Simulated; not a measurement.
The calculation used DFT PBE, scalar-relativistic, plane waves, PAW. Settings: cutoff 420 eV, Γ-centred meshes spaced at most about 0.3 Å⁻¹ (2π included), Gaussian smearing. No spin polarisation.

All energies are static (0 K, no zero-point motion).

**Question.** Order these relaxed structures of Li4BrF3 by energy, lowest first, with the energy over the lowest of them.
1.

```xyz
8
Lattice="-2.5014 2.5014 4.1929 2.5014 -2.5014 4.1929 2.5014 2.5014 -4.1929" Properties=species:S:1:pos:R:3 pbc="T T T"
Li   -1.4901    1.4901    2.9233
Li    1.4901   -1.4901    2.9233
Li    1.0113    1.0113    1.2696
Li    1.4901    1.4901    5.4624
Br    0.0000    0.0000    4.1929
F     0.0000    0.0000    0.0000
F     2.5014    0.0000    2.0964
F     0.0000    2.5014    2.0964
```

2.

```xyz
8
Lattice="3.6607 0.0000 0.0000 0.0000 3.4847 5.2548 0.0000 -3.4847 5.2548" Properties=species:S:1:pos:R:3 pbc="T T T"
Li    1.8304    0.0000    3.0738
Li    1.8304    0.0000    8.1576
Li    0.0000    1.4805    6.9262
Li    0.0000   -1.4805    6.9262
Br    0.0000    0.0000    4.7541
F     0.0000    0.0000    8.0933
F     1.8304   -1.9360    7.3085
F     1.8304    1.9360    7.3085
```

3.

```xyz
8
Lattice="3.5014 0.0000 0.0000 0.0000 7.2775 0.0000 0.0000 0.0000 4.0445" Properties=species:S:1:pos:R:3 pbc="T T T"
Li    0.0000    1.4193    0.2539
Li    1.7507    0.0000    2.2096
Li    0.0000    5.8582    0.2539
Li    1.7507    3.6387    1.1832
Br    0.0000    3.6387    3.1089
F     1.7507    1.5312    1.0233
F     0.0000    0.0000    3.0773
F     1.7507    5.7463    1.0233
```

**Answer.** 3 (0 meV/atom), 1 (15 meV/atom), 2 (28 meV/atom). Forms: cell 3 Pmm2; cell 1 I-42m; cell 2 Amm2. Counting Br or F atoms around Li (for each partner element, those within 1.25 times its shortest distance or 1.15 times the sum of covalent radii, where it is the nearest in units of that sum or under 1.3; a plus sign parts groups by distance over the sum of covalent radii; a slash parts the counts of unlike sites): cell 3 has Li 4/6; cell 1 has Li 4; cell 2 has Li 2+2/4. All come from invented guesses. The lowest form computed isn't among them: it has space group Pmn2_1 (No. 31), 13.3 Å³/atom and lies 23 meV/atom below the best shown.

Cells relaxed within their symmetry can be saddle points. Some candidate types were left out of the draw beforehand, so a known form may be missing.
